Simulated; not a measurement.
Elements on the sites of an ideal rock salt lattice, at a guessed lattice constant:

```
CELL_PARAMETERS angstrom
-4.27570 4.27570 0.00000
-4.27570 0.00000 4.27570
0.00000 4.27570 4.27570
ATOMIC_POSITIONS crystal
N 0.75000 0.75000 0.75000
N 0.25000 0.75000 0.75000
N 0.75000 0.25000 0.75000
N 0.75000 0.75000 0.25000
N 0.25000 0.25000 0.75000
N 0.25000 0.75000 0.25000
N 0.75000 0.25000 0.25000
N 0.25000 0.25000 0.25000
V 0.00000 0.00000 0.00000
V 0.00000 0.50000 0.00000
V 0.00000 0.00000 0.50000
V 0.00000 0.50000 0.50000
Mo 0.50000 0.00000 0.00000
Mo 0.50000 0.50000 0.00000
Mo 0.50000 0.00000 0.50000
Mo 0.50000 0.50000 0.50000
```

Cell and atoms were relaxed without symmetry on coarser meshes and computed once more. Level of theory: DFT PBE, scalar-relativistic, plane waves, PAW.

Plane waves to 420 eV, a k mesh through Γ of 7×7×7 on the computed 16-atom cell and Gaussian smearing (0.10 eV); no spin polarisation.

The relaxation ran on 3×3×3 k points with a smearing of 0.1 eV, from sites shaken by 0.02 Å.

Q: What does the relaxation give?

A: A volume of 9.45 Å³/atom and no gap on the mesh. It lies 0.61 eV/atom below the elements' standard states (static lattices, no corrections for gases). The atoms leave their sites by 0.21 Å (root mean square) and 0.33 Å at most, and the cell stretches by up to 2.1 % at fixed volume.

```yaml
crystal:
  lattice:
    - [-4.22778, 4.16091, 0.02117]
    - [-4.31727, -0.06832, 4.25120]
    - [0.00130, 4.18338, 4.18419]
  atoms:
    - { symbol: N, position: [0.76580, 0.74355, 0.75809] }
    - { symbol: N, position: [0.24186, 0.78990, 0.73394] }
    - { symbol: N, position: [0.76111, 0.20921, 0.76418] }
    - { symbol: N, position: [0.76600, 0.74360, 0.23153] }
    - { symbol: N, position: [0.23704, 0.25556, 0.74013] }
    - { symbol: N, position: [0.23896, 0.71402, 0.27288] }
    - { symbol: N, position: [0.76406, 0.28508, 0.22522] }
    - { symbol: N, position: [0.23682, 0.25555, 0.26671] }
    - { symbol: V, position: [0.00153, 0.99966, 0.02921] }
    - { symbol: V, position: [0.06638, 0.49993, 0.96656] }
    - { symbol: V, position: [0.00159, 0.99930, 0.46886] }
    - { symbol: V, position: [0.93659, 0.49917, 0.53162] }
    - { symbol: Mo, position: [0.45351, 0.99254, 0.02673] }
    - { symbol: Mo, position: [0.50181, 0.49925, 0.97607] }
    - { symbol: Mo, position: [0.54974, 0.00655, 0.47136] }
    - { symbol: Mo, position: [0.50136, 0.49974, 0.52196] }
```

The final mesh leaves forces up to 0.14 eV/Å and stresses up to 1.1 GPa: the relaxation ran on a coarser mesh, so the cell's shape, its bonds and its energy belong partly to that mesh.

Cost: 2 runs of about 17 core-minutes in all (earlier runs that led there not counted), on AMD EPYC 7R43 (Zen 3) (shared hosts).